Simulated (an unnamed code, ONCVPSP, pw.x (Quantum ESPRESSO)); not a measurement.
Equation-of-state test of one ONCV potential (B)

ONCVPSP 4.0.1.1 (patched build) input, shortened (lines: element, Z, core and valence counts, functional; n l f; lmax; l rc ep ncon nbas qcut; lloc lpopt rc5 dvloc0; l nproj debl; icmod fcfact rcfact), PBEsol, scalar-relativistic:

```
  B 5.00    1    2  -116133      upf
    1    0    2.00
    2    0    2.00
    2    1    1.00
    2
    0    1.65    0.00    4    7    3.90
    1    4.00    0.00    4    9    3.00
    2    3.85    0.29    4    9    2.30
    4    3    1.60    4.00
    0    1    1.10
    1    2    3.90
    2    3    0.80
    3    1.50    1.25
```

Crystal test: fcc B in pw.x 7.5, no spin, 18³ k-points, Fermi–Dirac smearing 0.01 Ry, cutoffs 90/360 Ry. The reference is all-electron LAPW (unnamed code) with the same functional, mesh and smearing; V0 and B0 come from Birch–Murnaghan fits to the pressures at five volumes. Errors are pseudo minus all-electron; Δ is the rms difference of the E(V) curves that follow from these fits, minima aligned, over ±6 % about the mean V0. Mesh and smearing are coarse, so the numbers serve the comparison and aren't converged zero-temperature values; the lattice is a test structure that the element need not adopt.

All-electron: a0 = 2.856 Å (V0 = 5.83 Å³/atom), B0 = 278.7 GPa.

How far does the potential miss the all-electron equation of state?

converged, but broken (pressure over 100 GPa off). The pressure does not cross zero within the volumes sampled, so no fit is given. The largest radius (4.00 bohr) exceeds half the bond length (1.91 bohr), so the spheres overlap, which is one possible source of error among others. The pseudo pressure rises with volume over the whole range, a mechanical instability. A pressure error of this size marks a broken potential; the numbers have no physical meaning.

```
V (Å³/atom)  P all-electron (GPa)  P pseudo (GPa)
      5.544                 15.12         -161.59
      5.690                  6.84         -156.67
      5.836                 -0.51         -152.35
      5.982                 -7.04         -148.59
      6.128                -12.83         -145.33
```

At the middle volume, how do free energy and pressure move when the wave cutoff is lowered (ecutrho kept at four times it)?

| cutoff (Ry) | shift of F (meV/atom) | shift of P (GPa) |
| --- | --- | --- |
| 40 | +22.3 | -1.06 |
| 54 | +13.6 | -0.14 |
| 72 | +5.1 | -0.51 |

The run at the middle volume (195 k-points, 6 iterations) took about 9.2 s on one core of a shared host (Neoverse-V2, 96 threads, 742 GiB, load 84).
